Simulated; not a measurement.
Al₄Sb₃P, ordered on the zincblende lattice (P-43m) with 8 atoms a cell was put through the program (plane waves). Cell and atoms come from a relaxation with r2SCAN.

Structure:
```cif
data_structure
_symmetry_space_group_name_H-M 'P 1'
_symmetry_Int_Tables_number 1
_cell_length_a 5.9978
_cell_length_b 5.9978
_cell_length_c 5.9978
_cell_angle_alpha 90.000
_cell_angle_beta 90.000
_cell_angle_gamma 90.000
_cell_volume 215.77
loop_
_atom_site_label
_atom_site_type_symbol
_atom_site_fract_x
_atom_site_fract_y
_atom_site_fract_z
_atom_site_occupancy
P1 P 0.00000 0.00000 0.00000 1
Al1 Al 0.76439 0.76439 0.76439 1
Sb1 Sb 0.50000 0.50000 0.00000 1
Al2 Al 0.23561 0.23561 0.76439 1
Sb2 Sb 0.50000 0.00000 0.50000 1
Al3 Al 0.23561 0.76439 0.23561 1
Sb3 Sb 0.00000 0.50000 0.50000 1
Al4 Al 0.76439 0.23561 0.23561 1
```

The output, standing remarks left out:
```
Pseudopotential: P, paw, valence charge 5, recommended cutoff 500 eV (meta_gga)
Pseudopotential: Al, paw, valence charge 3, recommended cutoff 500 eV (meta_gga)
Pseudopotential: Sb, paw, valence charge 15, recommended cutoff 500 eV (meta_gga)
Functional definition: r2SCAN
Crystal: 8 atoms, lattice volume = 215.766 Å³
Basis set: ecut = 500 eV, 5449 PW (Γ)
Bands: 39, of which v1, the nominal top of the filled ones, is band 31 counted from 1 (30 counted from 0)
Symmetry: 24 space group operations
k-points: 21 of 64 (irreducible under 4 space group operations, time reversal used)
preconditioner: auto → Resta (q_TF=auto, 2.216 Å⁻¹)  ε∞=4.1  [insulator: Δε(μ)=1.199 eV  ℏωp=14.3 eV]
SCF converged after 9 iterations
Free energy (F): -22420.869827 eV
Fermi energy:    5.881148 eV
--- Per-component energies (eV) ---
  E_band       = -645.935900
  E_kinetic    = 780.652391
  E_local      = -6117.239565
  E_nonlocal   = 1165.790773
  E_hartree    = 2772.243014
  E_xc         = -585.287875
  E_vxc        = -494.135276
  E_paw        = -16280.306264
  E_vpaw       = -1553.584580
  E_vtau       = 28.094320
  E_ewald      = -4157.909133
  E_core_change = 1.186837
--- Dielectric response (ions clamped): 3 representative field directions + reference, inside a basis on a mesh of 216 k-points ---
  ε∞ (high-frequency dielectric tensor):
        9.647239     0.000000     0.000000
        0.000000     9.647239     0.000000
        0.000000     0.000000     9.647239
  Born effective charges Z* (e; rows j = field, columns β = displacement):
    site 0:
        -2.50362    0.00000    0.00000
         0.00000   -2.50362    0.00000
         0.00000    0.00000   -2.50362
    site 1:
         1.98106    0.08277    0.08277
         0.08277    1.98106    0.08277
         0.08277    0.08277    1.98106
    site 2:
        -2.00370    0.00000    0.00000
         0.00000   -2.00370    0.00000
         0.00000    0.00000   -1.41321
    site 3:
         1.98106    0.08277   -0.08277
         0.08277    1.98106   -0.08277
        -0.08277   -0.08277    1.98106
    site 4:
        -2.00370    0.00000    0.00000
         0.00000   -1.41321    0.00000
         0.00000    0.00000   -2.00370
    site 5:
         1.98106   -0.08277    0.08277
        -0.08277    1.98106   -0.08277
         0.08277   -0.08277    1.98106
    site 6:
        -1.41321    0.00000    0.00000
         0.00000   -2.00370    0.00000
         0.00000    0.00000   -2.00370
    site 7:
         1.98106   -0.08277   -0.08277
        -0.08277    1.98106    0.08277
        -0.08277    0.08277    1.98106
  ε∞ is read to err by 4.9e-2, Z* by 3.0e-2 e
```

Q: What input produced it? Give the YAML.

A:
```yaml
crystal:
  # lattice and atoms as above
kpoints:
  mp_grid: { grid: [4, 4, 4] }
hamiltonian:
  xc: r2scan
scf:
  occupations: { method: fixed }
dielectric: {}
```
The term E_vtau belongs to a meta-GGA, which reads the kinetic-energy density. A response with clamped ions alone is the dielectric block. Not every key shows in the log; this is the file that was used.

Command: `dft run input.yaml --threads 2 --pin off --max-ram 20275MiB --backend cpu --events-out ev --progress --plain --runs-dir out`. Wall time 110 s on 2 threads of AMD EPYC 7R13 Processor (Zen 3) (shared host), load about 1.4 per core; peak host memory 2.5 GiB.

All values are calculated for a non-magnetic cell, which may be hypothetical.
